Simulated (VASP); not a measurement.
# Settings for NaCl: density of states

NaCl, Pm-3m (no. 221), 2 atoms in the cell. MS2; PAW potentials Cl, Na_pv (PBE set). VASP 6.6.1.

Wanted: density of states by 0.5 eV bins within 20 %.

What the run is for: density of states.

Caution: the series after EDIFF ran at its loose choice, so their scatter is partly unfinished convergence.

POSCAR:
```
NaCl
1.0
    3.5021900000      0.0000000000      0.0000000000
    0.0000000000      3.5021900000      0.0000000000
    0.0000000000      0.0000000000      3.5021900000
Cl Na
1 1
Direct
    0.5000000000      0.5000000000      0.5000000000
    0.0000000000      0.0000000000      0.0000000000
```

The series start from Plane-wave cutoff (eV): 300; k-point mesh: 10 × 10 × 10; Energy points (NEDOS): 2001; Occupations for the DOS: ISMEAR=-5; Electronic threshold (eV): 1e-6; Precision mode (PREC): Accurate. Each series keeps the choices made before it, and each single choice may use up half of a tolerance.

## Plane-wave cutoff (eV)

| Plane-wave cutoff (eV) | Density of states by 0.5 eV bins, largest deviation against the largest value | SCF iterations | Time (s) |
|---|---|---|---|
| 210 | 2 % | 19 | 25 |
| 260 | 4.5 % | 18 | 26 |
| 300 | 3.9 % | 19 | 32 |
| 340 | 4.1 % | 19 | 35 |
| 420 | 0.4 % | 19 | 36 |
| 520 (reference) | 0 % | 20 | 78 |

Chosen: 210, the loosest value from which every tighter one stays within half of the tolerance.

## k-point mesh

| k-point mesh | Density of states by 0.5 eV bins, largest deviation against the largest value | SCF iterations | Time (s) |
|---|---|---|---|
| 4 × 4 × 4 | 44 % | 19 | 6.7 |
| 6 × 6 × 6 | 24 % | 19 | 12 |
| 7 × 7 × 7 | 27 % | 19 | 10 |
| 9 × 9 × 9 | 6.2 % | 19 | 16 |
| 10 × 10 × 10 | 5 % | 19 | 25 |
| 12 × 12 × 12 | 3.6 % | 19 | 40 |
| 15 × 15 × 15 | 1.5 % | 19 | 56 |
| 18 × 18 × 18 | 1.8 % | 19 | 97 |
| 23 × 23 × 23 (reference) | 0 % | 19 | 162 |

Chosen: 9 × 9 × 9.

## Energy points (NEDOS)

| Energy points (NEDOS) | Density of states by 0.5 eV bins, largest deviation against the largest value | SCF iterations | Time (s) |
|---|---|---|---|
| 301 | 8.8 % | 19 | 17 |
| 501 | 2.1 % | 19 | 18 |
| 1001 | 1.8 % | 19 | 18 |
| 2001 | 2.6 % | 19 | 16 |
| 4001 (reference) | 0 % | 19 | 19 |

Chosen: 301.

## Occupations for the DOS

| Occupations for the DOS | Density of states by 0.5 eV bins, largest deviation against the largest value | SCF iterations | Time (s) |
|---|---|---|---|
| ISMEAR=-5 | 0 % | 19 | 17 |
| ISMEAR=-4 | 0 % | 19 | 16 |
| ISMEAR=0 SIGMA=0.05 | 21 % | 19 | 17 |
| ISMEAR=0 SIGMA=0.1 | 22 % | 19 | 16 |
| ISMEAR=-15 SIGMA=0.025 | 0 % | 19 | 17 |

Chosen: ISMEAR=-5; no other choice that stays within half of the tolerance saves 30 % of the time.

## Electronic threshold (eV)

| Electronic threshold (eV) | Density of states by 0.5 eV bins, largest deviation against the largest value | SCF iterations | Time (s) |
|---|---|---|---|
| 0.001 | 1.5 % | 14 | 13 |
| 0.0001 | 0.78 % | 18 | 17 |
| 1e-5 | 0.78 % | 18 | 17 |
| 1e-6 (reference) | 0 % | 19 | 17 |

Chosen: 0.001.

## Precision mode (PREC)

| Precision mode (PREC) | Density of states by 0.5 eV bins, largest deviation against the largest value | SCF iterations | Time (s) |
|---|---|---|---|
| Normal | 9.4 % | 19 | 5.3 |
| Accurate (reference) | 0 % | 14 | 13 |

Chosen: Normal.

## All choices together

| Input | Density of states by 0.5 eV bins, largest deviation against the largest value | Time (s) |
|---|---|---|
| the program's defaults in the DOS step but for cutoff and precision (naive) | 78 % | 2.9 |
| chosen settings | 13 % | 5.3 |
| reference settings throughout | 0 % | 505 |

The tolerance is met.

## The input

INCAR:
```
SYSTEM = NaCl
ALGO     = Normal         ! electronic algorithm
EDIFF    = 0.001          ! SCF threshold, eV
EFERMI   = MIDGAP       
ENCUT    = 210            ! plane-wave cutoff, eV
GGA_COMPAT= .FALSE.      
ISMEAR   = -5             ! smearing method
KPAR     = 2            
LASPH    = .TRUE.         ! aspherical terms in the spheres
LCHARG   = .FALSE.        ! write CHGCAR
LMIXTAU  = .TRUE.       
LORBIT   = 11             ! projections on sites
LREAL    = .FALSE.        ! projectors in reciprocal space
LWAVE    = .FALSE.        ! write WAVECAR
METAGGA  = MS2            ! meta-GGA
NBANDS   = 23             ! bands
NEDOS    = 301            ! points of the DOS
NELM     = 120            ! most SCF steps
PREC     = Normal         ! precision mode
```

KPOINTS:
```
Automatic mesh
0
Gamma
  9 9 9
  0 0 0
```

Commands:
```
cat potpaw_PBE.64/Cl/POTCAR potpaw_PBE.64/Na_pv/POTCAR > POTCAR
mpirun -np 2 vasp_std > vasp.out
```

Limits: this is another structure than the stable one of the compound.

The chosen input took VASP 6.6.1 5.3 s on 2 cores (Intel Xeon Platinum 8488C (Sapphire Rapids)), a shared host.

## An input that fails: tetrahedra on too few k points

VASP's message: IBZKPT: tetrahedron method fails for NKPT<4. NKPT = 1.

k mesh: 10 × 10 × 10 becomes 1 × 1 × 1.

Changes against the starting input:
```
- NELM = 120
- KPAR = 2
+ NELM = 83
```
